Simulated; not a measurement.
input.yaml

```yaml
crystal:
  lattice:
    - [-2.6149971059, 3.008752492, 1.2832568662]
    - [3.008752492, -2.6149971059, 1.2832568662]
    - [1.8312541022, 1.8312541022, -0.5620931554]
  atoms:
    - { symbol: Rh, position: [0.0102097093, 0.9897902907, 1.0] }
    - { symbol: Rh, position: [0.7397902907, 0.2602097093, 0.5] }
hamiltonian:
  xc: revpbe
  pseudopotentials:
    kind: paw
    paw:
      Rh: "pseudopotentials/Rh.paw"
basis:
  ecutwfc: 420
  fft_grid_basis: typed
kpoints:
  mp_grid: { grid: [14, 14, 13], shift: [0, 0, 0] }
magnetization:
  spin_polarized: false
scf:
  occupations: { method: fermi_dirac, width: 0.1 }
  lower_state_search: "off"
output:
  stress: true
  write_density: true
  write_potential: true
  elf: true
  volumetric_format: npy
```

and its output:

```
Engine: dft, aarch64-unknown-linux-gnu
Pseudopotentials: kind: paw
Pseudopotential: Rh, paw, valence charge 17, recommended cutoff 420 eV (normal) 
Functional definition: revPBE
  parameter kappa = 1.245
  parameter beta = 0.06672455060314922
  exchange = pbe_x(kappa = kappa, mu = beta*pi^2/3)
  correlation = pbe_c(beta = beta)
Crystal: 2 atoms, lattice volume = 27.676 Å³
Basis set: ecut = 420 eV, 541 PW (Γ)
Bands: 21, of which v1, the nominal top of the filled ones, is band 17 counted from 1 (16 counted from 0)
Symmetry: 4 space group operations
Space group: C2/c (ITA 15), of the structure as read, at distance tolerance 3.0e-5 Å
k-points: 687 of 2548
Non-local potential: Rh, projectors of the file, l = 0: 3, l = 1: 2, l = 2: 2, l = 3: 1
PAW form: soft (Blöchl's): semilocal exchange-correlation on the pseudo side does not see the compensation charge
PAW frozen core: Rh, regenerated for the run's functional, and the local potential with it (the file was generated under x = pbe(κ = 0.804, μ = 0.2195149727645171), c = pbe(β = 0.06672455060314922))
PAW one-centre angular grid: Rh, 590 points (default); XC on 64 Gauss nodes
Initial density: superposition of atomic densities (neutral atoms: chi_scale 0, normalization atom), corrected by the library's trained network
Initial wavefunctions: pseudopotential atomic-orbital guess
Functional: x = revpbe(κ = 1.245, μ = 0.2195149727645171), c = pbe(β = 0.06672455060314922)
SCF iter   1: F=—  HF=-12815.916742 eV  |F-HF|=—  |Δ(HF+E_count)|=         —  Δρ=1.29e-2  dr2=1.24e-2  ethr=1.77e-3  ⟨swp⟩=4.8  Hψ=56902  notcnv=0
SCF iter   2: F=—  HF=-12815.917154 eV  |F-HF|=—  |Δ(HF+E_count)|=   4.12e-4  Δρ=6.38e-3  dr2=3.38e-3  ethr=3.65e-5  ⟨swp⟩=2.3  Hψ=24745  notcnv=0
SCF iter   3: F=—  HF=-12815.916884 eV  |F-HF|=—  |Δ(HF+E_count)|=   2.70e-4  Δρ=6.35e-4  dr2=3.38e-5  ethr=9.93e-6  ⟨swp⟩=2.6  Hψ=23812  notcnv=0
SCF iter   4: F=—  HF=-12815.916904 eV  |F-HF|=—  |Δ(HF+E_count)|=   2.02e-5  Δρ=2.45e-4  dr2=2.45e-5  ethr=9.93e-8  ⟨swp⟩=2.4  Hψ=26711  notcnv=0
SCF iter   5: F=—  HF=-12815.916898 eV  |F-HF|=—  |Δ(HF+E_count)|=   6.76e-6  Δρ=6.51e-5  dr2=1.12e-6  ethr=7.21e-8  ⟨swp⟩=2.0  Hψ=20634  notcnv=0
SCF iter   6: F=-12815.916898 eV  HF=-12815.916898 eV  |F-HF|=2.33e-8  |Δ(HF+E_count)|=   1.61e-7  Δρ=1.89e-5  dr2=3.02e-8  ethr=2.94e-10  ⟨swp⟩=6.2  Hψ=95177  notcnv=0
SCF 1 converged in 6 iterations: F = -12815.916898 eV  dr2 = 3.02e-8
SCF converged after 6 iterations
Free energy (F): -12815.916898 eV
Harris-Foulkes:  -12815.916898 eV  (|F-HF|=2.33e-8)
Internal energy: -12815.838911 eV  (E = F + TS)
E sigma→0 (E₀):  -12815.877904 eV
Entropy (-TS):   -0.077986 eV (-38.993 meV/atom)
Fermi energy:    22.321456 eV
--- Per-component energies (eV) ---
  E_band       = -175.262670
  E_kinetic    = 1150.353390
  E_local      = -3239.505689  (includes V_loc(G=0)·N_el)
  E_nonlocal   = 709.126365
  E_hartree    = 1152.677226
  E_xc         = -445.092066
  E_vxc        = -558.436289  (∫ρ·V_xc dr)
  E_paw        = -7184.864649  (= ΣΔE_a)
  E_vpaw       = -542.153388  (= ΣTr[D̂ρ^β])
  E_aug_tail   = 0.001776  (compensation charges beyond the density's cutoff)
  E_ewald      = -4958.385538
  E_core_change = -0.149725  (= ΣΔE_core)
  E_smearing   = -0.077986  (= −TS)
  E_closure    = -0.000000  (closes the sum)
  Σ components = -12815.916898   (vs F -12815.916898, Δ=0.00e0)
--- Stress (GPa, compression-positive) ---
       23.416571      -1.259296      -0.358583
       -1.259296      23.416571      -0.358583
       -0.358583      -0.358583      19.912137
  P = ⅓ Tr σ = 22.2484 GPa (222.484 kbar)
--- Band table (eV; the first three rows and the last of 687) ---
  k-point 0: bands = ["-56.6231", "-56.4304", "-24.9882", "-24.3284", "-24.1724", "-24.0515", "-24.0409", "-23.9976", "14.4473", "15.8285", "16.9980", "18.0522", "18.7573", "20.4982", "20.5781", "21.4545", "21.9494", "22.5343", "23.6635", "24.9921", "33.1455"]
  k-point 1: bands = ["-56.6177", "-56.4306", "-24.9725", "-24.3505", "-24.1684", "-24.0523", "-24.0510", "-24.0296", "14.6148", "15.9948", "17.0053", "18.0923", "18.7347", "20.5191", "20.5599", "21.1979", "22.1378", "22.5226", "22.8482", "25.9697", "33.0999"]
  k-point 2: bands = ["-56.6023", "-56.4315", "-24.9266", "-24.4105", "-24.1571", "-24.1182", "-24.0861", "-24.0500", "15.0905", "16.4533", "17.0241", "18.1768", "18.6988", "20.3466", "20.7135", "20.7581", "21.8667", "22.3926", "22.5095", "27.5034", "32.9470"]
  k-point 686: bands = ["-56.4832", "-56.4798", "-24.9257", "-24.9208", "-24.1607", "-24.1551", "-24.0889", "-24.0588", "16.2374", "16.2461", "18.0174", "18.3850", "20.2821", "20.2854", "21.4732", "21.8184", "22.3341", "22.8977", "23.1208", "23.6646", "30.9183"]
```

Cost: the revPBE equation of state behind this (2 atoms in its input) took 13 s of wall time on 2 threads (processor not recorded). The program was a development build.
